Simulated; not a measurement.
Computed with DFT PBE, scalar-relativistic, plane waves, PAW. Several structures of GeSe3 were relaxed, and the powder pattern of one of them was computed from 10° to 70° in 2θ (λ = 1.5406 Å; lines under 1 % are left out).

Cu Kα1 powder pattern (kinematic, no thermal factors).
2θ (°) (relative intensity): 16.94 (1), 23.63 (1), 33.06 (34), 34.26 (23), 38.19 (100), 45.86 (1), 48.35 (17), 55.31 (2), 57.69 (1), 61.35 (15), 62.47 (23), 69.37 (4)

Question: Which structure gives it?
A.

```cif
data_structure
_symmetry_space_group_name_H-M 'I4/mmm'
_symmetry_Int_Tables_number 139
_cell_length_a 3.7747
_cell_length_b 3.7747
_cell_length_c 14.7871
_cell_angle_alpha 90.000
_cell_angle_beta 90.000
_cell_angle_gamma 90.000
_cell_volume 210.69
loop_
_atom_site_label
_atom_site_type_symbol
_atom_site_symmetry_multiplicity
_atom_site_Wyckoff_symbol
_atom_site_fract_x
_atom_site_fract_y
_atom_site_fract_z
_atom_site_occupancy
Ge1 Ge 2 a 0.00000 0.00000 0.00000 1
Se1 Se 2 b 0.50000 0.50000 0.00000 1
Se2 Se 4 d 0.50000 0.00000 0.25000 1
```

B.

```cif
data_structure
_symmetry_space_group_name_H-M 'P6_3/mmc'
_symmetry_Int_Tables_number 194
_cell_length_a 6.0398
_cell_length_b 6.0398
_cell_length_c 5.4146
_cell_angle_alpha 90.000
_cell_angle_beta 90.000
_cell_angle_gamma 120.000
_cell_volume 171.06
loop_
_atom_site_label
_atom_site_type_symbol
_atom_site_symmetry_multiplicity
_atom_site_Wyckoff_symbol
_atom_site_fract_x
_atom_site_fract_y
_atom_site_fract_z
_atom_site_occupancy
Ge1 Ge 2 c 0.33333 0.66667 0.25000 1
Se1 Se 6 h 0.82239 0.64478 0.25000 1
```

C.

```cif
data_structure
_symmetry_space_group_name_H-M 'Pm-3m'
_symmetry_Int_Tables_number 221
_cell_length_a 4.3788
_cell_length_b 4.3788
_cell_length_c 4.3788
_cell_angle_alpha 90.000
_cell_angle_beta 90.000
_cell_angle_gamma 90.000
_cell_volume 83.96
loop_
_atom_site_label
_atom_site_type_symbol
_atom_site_symmetry_multiplicity
_atom_site_Wyckoff_symbol
_atom_site_fract_x
_atom_site_fract_y
_atom_site_fract_z
_atom_site_occupancy
Ge1 Ge 1 a 0.00000 0.00000 0.00000 1
Se1 Se 3 c 0.00000 0.50000 0.50000 1
```

Answer: B. Its strongest line, at 2θ = 38.19°, has d = λ/(2 sin θ) = 2.355 Å and is the (2 0 1) reflection of the conventional P6_3/mmc cell with a = 6.040 Å, c = 5.415 Å. The others have their strongest lines at 35.7° (A); 35.5° (C).

The cells needn't be stable.
